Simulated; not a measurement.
**Notes on Tl$_{3}$AsS$_{3}$**

```
Tl As S
1.0
     6.18450    0.00184   -0.00289
    -1.68942    5.93851    0.00475
    -1.69443   -2.23216    5.50398
Tl As S
3 1 3
Direct
  0.99440 0.99950 0.61884
  0.60657 0.97135 0.97122
  0.01281 0.61791 0.02106
  0.44865 0.42607 0.43579
  0.42366 0.41437 0.05751
  0.05485 0.43195 0.42827
  0.44427 0.08018 0.42295
```

Level: PBE, no spin polarisation; 420 eV; 3×3×3 (shifted by 0, 0.5, 0.5 steps) mesh; cold occupations (width 0.1012 eV); the program, fixed geometry.

Task: What is the formation energy?

Result: -0.28 eV an atom against the elements' usual phases (free molecules for gases, crystals otherwise, with no correction for O₂ or N₂), so it is bound against them; other compounds may still compete. Relaxing would lower it.

Task: Metal or insulator? Give the gap.

Result: The gap on the k mesh is 1.36 eV; the mesh may miss the band edges, so the true gap of this level can be smaller.

Task: Is the cell too large or too small?

Result: The pressure is 0.1 GPa (compression positive), so with the atoms held at these fractions the cell is close to zero pressure; the forces are large, so a full relaxation may end otherwise. The principal stresses -1.3, -0.5, 2.1 GPa differ, so its shape would change too.

Task: Give the Bader charges.

Result: Bader charges in e: Tl +0.54, As +0.75, S -0.79. In the mean As gives up most and S takes most.

Task: Where is the largest force?

Result: The largest is on As4: 2.23 eV/Å, components (-1.04, 1.96, 0.20). It makes 168° with the line to a nearest neighbour, S7 at 2.11 Å, pointing away from it.

Task: Which orbitals make up the band edges?

Result: Within 0.7 eV of the edges, the states project mainly on S p (74 %) below the gap and on Tl p (64 %) and S p (18 %) above it.

Origin: a strained cell with displaced atoms, so it need not be a known compound. Caveats: an odd or shifted mesh can miss the band edges, so this level's true gap may be smaller; no spin-orbit coupling, which can shift this gap by tenths of an eV; atoms or cell far from equilibrium.

Cost: the run behind this (7 atoms in its input) took 57 s of wall time on 2 threads (processor not recorded). The program was a development build.
